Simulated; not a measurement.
The structure comes from a relaxation in the same program, started in the fluorite type, and has space group Fm-3m. Whether it is a known phase or the ground state wasn't checked.

An input for Rb2Te: DFT, PBE, all-electron LAPW, scalar-relativistic.

```yaml
crystal:
  lattice:
    - [0.0, 4.3000996365, 4.3000996365]
    - [4.3000996365, 0.0, 4.3000996365]
    - [4.3000996365, 4.3000996365, 0.0]
  atoms:
    - { symbol: Te, position: [0.0, 0.0, 0.0] }
    - { symbol: Rb, position: [0.25, 0.25, 0.25] }
    - { symbol: Rb, position: [0.75, 0.75, 0.75] }
kpoints:
  mp_grid: { grid: [8, 8, 8] }
  band_path:
    path:
      - [0.0, 0.0, 0.0]
      - [0.5, 0.0, 0.5]
      - [0.625, 0.25, 0.625]
      - [0.375, 0.375, 0.75]
      - [0.0, 0.0, 0.0]
      - [0.5, 0.5, 0.5]
      - [0.5, 0.25, 0.75]
      - [0.5, 0.0, 0.5]
    npoints: 8
scf:
  occupations: { method: fermi_dirac, width: 0.03 }
hamiltonian:
  xc: pbe
  pseudopotentials: { kind: all_electron, lapw: { basis_error: 0.001 } }
output:
  forces: true
  stress: true
  eigenvalues: true
  fatbands: true
  populations: true
  dos: { projected: true, de: 0.2, e_range: [-14, 8] }
```

Set-up and iterations as logged by the program (the results part is left out, to be predicted):

```
Te: projections on atomic orbitals take those of the free atom 1s2 2s2 2p6 3s2 3p6 3d10 4s2 4p6 4d10 5s2 5p4, of charge +0.00 (hamiltonian.pseudopotentials.projection_atoms)
Rb: projections on atomic orbitals take those of the free atom 1s2 2s2 2p6 3s2 3p6 3d10 4s2 4p6 5s1, of charge +0.00 (hamiltonian.pseudopotentials.projection_atoms)
LAPW: plane waves up to 5.235 Å⁻¹, error target 1.0e-3 eV per atom; small_component_spin mean_spin; Rb in spheres of 1.838 Å, 19 of its electrons in bands, Dirac shells []; Te in spheres of 1.886 Å, 24 of its electrons in bands, Dirac shells []
Engine: dft
Pseudopotentials: kind: all_electron
Pseudopotential: Te, LAPW, valence charge 24, Koelling and Harmon's equation, gaussian nucleus
Pseudopotential: Rb, LAPW, valence charge 19, Koelling and Harmon's equation, gaussian nucleus
Functional definition: PBE
  parameter kappa = 0.804
  parameter beta = 0.06672455060314922
  exchange = pbe_x(kappa = kappa, mu = beta*pi^2/3)
  correlation = pbe_c(beta = beta)
Crystal: 3 atoms, lattice volume = 159.025 Å³
Basis set: ecut = 104.40327613458848 eV, 387 PW (Γ), exchange–correlation at level 2
Bands: 38, of which v1, the nominal top of the filled ones, is band 31 counted from 1 (30 counted from 0)
Symmetry: 48 space group operations
Space group: Fm-3m (ITA 225), of the structure as read, at distance tolerance 5.4e-5 Å
k-points: 29 of 512
Non-local potential: Te, projectors of the file, none
Non-local potential: Rb, projectors of the file, none
Initial density: superposition of atomic densities (chi_scale 0.1, normalization cell, long waves kept (reshape's long-wave potential 0.00 eV rms))
Initial wavefunctions: plane waves of lowest kinetic energy (no species holds an atomic orbital)
Functional: x = pbe(κ = 0.804, μ = 0.2195149727645171), c = pbe(β = 0.06672455060314922)
iter 1 solved again at ethr=3.23e-3 eV; its pass at ethr=1.00e-1 eV (dr2=2.00e0 eV) is discarded
SCF iter   1: F=—  HF=-347133.432257 eV  |F-HF|=—  |Δ(HF+E_count)|=         —  Δρ=1.65e-2  dr2=2.00e0  ethr=3.23e-3  ⟨swp⟩=2.0  Hψ=6584  notcnv=0
SCF iter   2: F=—  HF=-347132.622532 eV  |F-HF|=—  |Δ(HF+E_count)|=   8.10e-1  Δρ=6.56e-3  dr2=3.42e-1  ethr=3.23e-3  ⟨swp⟩=2.8  Hψ=3350  notcnv=0
SCF iter   3: F=—  HF=-347132.602832 eV  |F-HF|=—  |Δ(HF+E_count)|=   1.97e-2  Δρ=3.59e-3  dr2=1.04e-1  ethr=5.52e-4  ⟨swp⟩=2.0  Hψ=3623  notcnv=0
iter 4 solved again at ethr=3.19e-6 eV; its pass at ethr=1.68e-4 eV (dr2=1.98e-3 eV) is discarded
SCF iter   4: F=—  HF=-347132.621413 eV  |F-HF|=—  |Δ(HF+E_count)|=         —  Δρ=7.80e-4  dr2=1.98e-3  ethr=3.19e-6  ⟨swp⟩=2.0  Hψ=5865  notcnv=0
the basis was enlarged: its passes take 131.0 KiB over the memory plan, 1 of 1 planned eigensolver slots
SCF iter   5: F=—  HF=-347132.622991 eV  |F-HF|=—  |Δ(HF+E_count)|=   1.58e-3  Δρ=2.68e-4  dr2=3.24e-4  ethr=3.19e-6  ⟨swp⟩=3.0  Hψ=3723  notcnv=0
SCF iter   6: F=—  HF=-347132.624229 eV  |F-HF|=—  |Δ(HF+E_count)|=   1.24e-3  Δρ=8.18e-5  dr2=4.25e-5  ethr=5.23e-7  ⟨swp⟩=3.0  Hψ=3701  notcnv=0
SCF iter   7: F=—  HF=-347132.624471 eV  |F-HF|=—  |Δ(HF+E_count)|=   2.42e-4  Δρ=2.51e-5  dr2=3.96e-6  ethr=6.86e-8  ⟨swp⟩=3.3  Hψ=3639  notcnv=0
SCF iter   8: F=—  HF=-347132.624483 eV  |F-HF|=—  |Δ(HF+E_count)|=   1.26e-5  Δρ=9.47e-6  dr2=2.59e-7  ethr=6.39e-9  ⟨swp⟩=3.6  Hψ=3611  notcnv=0
SCF iter   9: F=-347132.624486 eV  HF=-347132.624486 eV  |F-HF|=2.36e-7  |Δ(HF+E_count)|=   2.46e-6  Δρ=3.16e-6  dr2=2.08e-8  ethr=4.18e-10  ⟨swp⟩=3.9  Hψ=3662  notcnv=0
```

Task: What pressure will this run report?

Result: 0.01 GPa (positive in compression).

Task: Is there a band gap?

Result: 1.89 eV, indirect from X (0.5, 0, 0.5) to Γ.

Timing: the run behind this (3 atoms in its input) took 23 s (wall time) on one thread (processor not recorded). The program was a development build.
